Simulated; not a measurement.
Method: DFT PBE, scalar-relativistic, plane waves, PAW. Each cell gets a short relaxation within its symmetry: 420 eV, a coarse mesh through Γ, smearing of 0.2 eV, at most 16 steps to 0.08 eV/Å and 0.8 GPa. No spin polarisation. Energies are free energies per atom, good to about 0.1 eV/atom between metallic cells, end volumes are rough, and groups of ends are read at 0.1 Å.

These relaxed cells of ReP4Au3 both derive from the CsCl structure, more or less distorted, and differ in how Re and Au are arranged on its sites.

Cell 1.

```
Re P Au
1.0
    -3.16018    3.16018    3.16018
     3.16018   -3.16018    3.16018
     3.16018    3.16018   -3.16018
Re P Au
1 4 3
Direct
  0.00000 0.00000 0.00000
  0.50000 0.50000 0.50000
  0.00000 0.00000 0.50000
  0.00000 0.50000 0.00000
  0.50000 0.00000 0.00000
  0.00000 0.50000 0.50000
  0.50000 0.00000 0.50000
  0.50000 0.50000 0.00000
```

Cell 2.

```
Re P Au
1.0
     3.05762    0.00000    0.00000
     0.00000    3.05762    0.00000
     0.00000    0.00000   13.73121
Re P Au
1 4 3
Direct
  0.00000 0.00000 0.00000
  0.50000 0.50000 0.10105
  0.50000 0.50000 0.36803
  0.50000 0.50000 0.63197
  0.50000 0.50000 0.89895
  0.00000 0.00000 0.24374
  0.00000 0.00000 0.50000
  0.00000 0.00000 0.75626
```

Question: Which of the two orders is favoured, and by what margin per atom?

Answer: Cell 2 (P4/mmm) is lower; cell 1 (Im-3m) lies about 0.26 eV/atom higher. Cell 2, 16.0 Å³/atom: Re has 8 P at 2.57 Å, 4 Re at 3.06 Å and 2 Au at 3.35 Å; P on its first site is surrounded by 4 Re at 2.57 Å, 1 P at 2.77 Å, 4 Au at 2.92 Å and 4 P at 3.06 Å; around P on its second site lie 8 Au at 2.75–2.82 Å and 4 P at 3.06 Å; Au on a site of symmetry 4mm is surrounded by 8 P at 2.75–2.92 Å, 4 Au at 3.06 Å, 1 Re at 3.35 Å and 1 Au at 3.52 Å; 1 more site not described. Cell 1, 15.8 Å³/atom: Re is surrounded by 8 P at 2.74 Å and 6 Au at 3.16 Å; around P lie 2 Re at 2.74 Å, 6 Au at 2.74 Å and 6 P at 3.16 Å; Au has 8 P at 2.74 Å, 2 Re at 3.16 Å and 4 Au at 3.16 Å. Another cell of the search lies lower still, by about 0.23 eV/atom.

These runs have no spin–orbit coupling, which can matter for Au and Re. Cells relaxed within their symmetry can be saddle points. Other orderings may lie lower.

Run times: of two of the runs behind this (PBE cell relaxation; inputs of 8 atoms), the shorter took 5.9 s of wall time and the longer 26 s, on one thread of AMD EPYC 9R45 (Zen 5). Launch command: `dft run input.yaml --threads 1 --pin off --max-ram 2560MiB --backend cpu --events-out ev --progress --plain --runs-dir out`. The hosts were shared with other jobs. The program was a development build.
